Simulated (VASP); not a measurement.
# CdTe: band gap with a hybrid functional, by functional

CdTe, F-43m (no. 216), 2 atoms in the cell.

| Functional | Gap, path and mesh (eV) | Direct gap, path and mesh (eV) | Gap on the mesh (eV) | Direct gap at Γ (eV) |
|---|---|---|---|---|
| hybrid, METAGGA = R2SCAN AEXX = 0.05 | 1.63 | 1.63 | 1.63 | 1.63 |
| hybrid, METAGGA = R2SCAN AEXX = 0.1 | 1.88 | 1.88 | 1.88 | 1.88 |
| hybrid, METAGGA = R2SCAN AEXX = 0.2 | 2.39 | 2.39 | 2.39 | 2.39 |
| hybrid, METAGGA = R2SCAN AEXX = 0.3 | 2.90 | 2.90 | 2.90 | 2.90 |
| hybrid, METAGGA = R2SCAN AEXX = 0.5 | 3.92 | 3.92 | 3.92 | 3.92 |

Limits: Spin-orbit coupling is left out, and with elements this heavy it changes the gap; unscreened exchange converges slowly with the k mesh, and this mesh is modest.

## Input of the first row

INCAR.step1:
```
PREC = Accurate ; ENCUT = 450
EDIFF = 1E-5 ; ISMEAR = 0
SIGMA = 0.02 ; LREAL = False
LASPH = True ; GGA_COMPAT = False
ALGO = Normal ; NELM = 150
ISIF = 2 ; LWAVE = True
LCHARG = False ; GGA = PE
NBANDS = 16 ; KPAR = 4
```

INCAR.step2, as INCAR.step1 but for:
```
- EDIFF = 1E-5
- LWAVE = True
- GGA = PE
+ EDIFF = 1E-6
+ LWAVE = False
+ ISTART = 1
+ LHFCALC = True
+ METAGGA = R2SCAN
+ AEXX = 0.05
+ PRECFOCK = Fast
+ HFRCUT = -1
+ LMIXTAU = True
```

KPOINTS:
```
k-points
0
Gamma
  4 4 4
```

KPOINTS_OPT:
```
path GXWKGLUWLK,UX
4
line-mode
reciprocal
 0.0000000000  0.0000000000  0.0000000000  G
 0.5000000000  0.0000000000  0.5000000000  X

 0.5000000000  0.0000000000  0.5000000000  X
 0.5000000000  0.2500000000  0.7500000000  W

 0.5000000000  0.2500000000  0.7500000000  W
 0.3750000000  0.3750000000  0.7500000000  K

 0.3750000000  0.3750000000  0.7500000000  K
 0.0000000000  0.0000000000  0.0000000000  G

 0.0000000000  0.0000000000  0.0000000000  G
 0.5000000000  0.5000000000  0.5000000000  L

 0.5000000000  0.5000000000  0.5000000000  L
 0.6250000000  0.2500000000  0.6250000000  U

 0.6250000000  0.2500000000  0.6250000000  U
 0.5000000000  0.2500000000  0.7500000000  W

 0.5000000000  0.2500000000  0.7500000000  W
 0.5000000000  0.5000000000  0.5000000000  L

 0.5000000000  0.5000000000  0.5000000000  L
 0.3750000000  0.3750000000  0.7500000000  K

 0.6250000000  0.2500000000  0.6250000000  U
 0.5000000000  0.0000000000  0.5000000000  X
```

POSCAR:
```
CdTe
1.0
    0.0000000000      3.2050000000      3.2050000000
    3.2050000000      0.0000000000      3.2050000000
    3.2050000000      3.2050000000      0.0000000000
Te Cd
1 1
Direct
    0.7500000000      0.7500000000      0.7500000000
    0.0000000000      0.0000000000      0.0000000000
```

Commands (each step's output is kept before the next begins):
```
cat potpaw_PBE.64/Te/POTCAR potpaw_PBE.64/Cd/POTCAR > POTCAR
cp INCAR.step1 INCAR
mpirun -np 4 vasp_std > vasp.out
cp INCAR.step2 INCAR
mpirun -np 4 vasp_std > vasp.out
```

Changes of the last row against the first:
```
(step 2)
- AEXX = 0.05
+ AEXX = 0.5
```

VASP 6.6.1 took 257 s on 4 cores (AMD EPYC 7R43 (Zen 3)), a shared host.
